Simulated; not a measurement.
Theory: DFT PBE, scalar-relativistic, plane waves, PAW. Settings: cutoff 420 eV, Γ-centred meshes spaced at most about 0.3 Å⁻¹, and about 0.25 Å⁻¹ or finer for metals (2π included), Gaussian smearing. No spin polarisation.

These are static total energies at zero pressure.

Two relaxed structures of HfTi5N6:

A.

```
CELL_PARAMETERS angstrom
3.05206 0.00000 0.00000
0.00000 3.05206 0.00000
0.00000 0.00000 12.92441
ATOMIC_POSITIONS crystal
Hf 0.00000 0.00000 0.00000
Ti 0.50000 0.50000 0.17873
Ti 0.00000 0.00000 0.33558
Ti 0.50000 0.50000 0.50000
Ti 0.00000 0.00000 0.66442
Ti 0.50000 0.50000 0.82127
N 0.00000 0.00000 0.17184
N 0.50000 0.50000 0.33807
N 0.00000 0.00000 0.50000
N 0.50000 0.50000 0.66193
N 0.00000 0.00000 0.82816
N 0.50000 0.50000 0.00000
```

B.

```
CELL_PARAMETERS angstrom
5.16353 0.00000 0.00000
-2.58176 4.47174 0.00000
0.00000 0.00000 5.18685
ATOMIC_POSITIONS crystal
Hf 0.00000 0.00000 0.00000
Ti 0.33489 0.00000 0.50000
Ti 0.00000 0.33489 0.50000
Ti 0.66511 0.66511 0.50000
Ti 0.66667 0.33333 0.00000
Ti 0.33333 0.66667 0.00000
N 0.00000 0.66003 0.74620
N 0.66003 0.00000 0.74620
N 0.33997 0.33997 0.74620
N 0.00000 0.66003 0.25380
N 0.66003 0.00000 0.25380
N 0.33997 0.33997 0.25380
```

Question: Which form is favoured at zero pressure, and by what margin per atom?

Answer: A is lower, by 94 meV/atom. A has Hf and Ti ordered on rock salt sites, space group P4/mmm (No. 123), 10.0 Å³/atom and no gap on its mesh; B has space group P-62m (No. 189), 10.0 Å³/atom and no gap. In A, Hf is surrounded by 6 N at 2.16–2.22 Å, 4 Hf at 3.05 Å and 8 Ti at 3.16 Å; Ti on a site of symmetry 4mm is surrounded by 5 N at 2.06–2.16 Å, 1 N at 2.31 Å, 8 Ti at 2.96–3.05 Å and 4 Hf at 3.16 Å; N on a site of symmetry 4mm is surrounded by 5 Ti at 2.12–2.16 Å and 1 Hf at 2.22 Å; 5 more sites not described. In B, Hf is surrounded by 6 N at 2.19 Å and 12 Ti at 2.98–3.12 Å; around Ti on a site of symmetry m2m lie 6 N at 2.11–2.16 Å, 10 Ti at 2.97–3.11 Å and 2 Hf at 3.12 Å; N has 5 Ti at 2.11–2.16 Å and 1 Hf at 2.19 Å; 1 more site not described. Both come from invented guesses.

Spin–orbit coupling, which can matter for Hf, is left out. Cells relaxed within their symmetry can be saddle points.
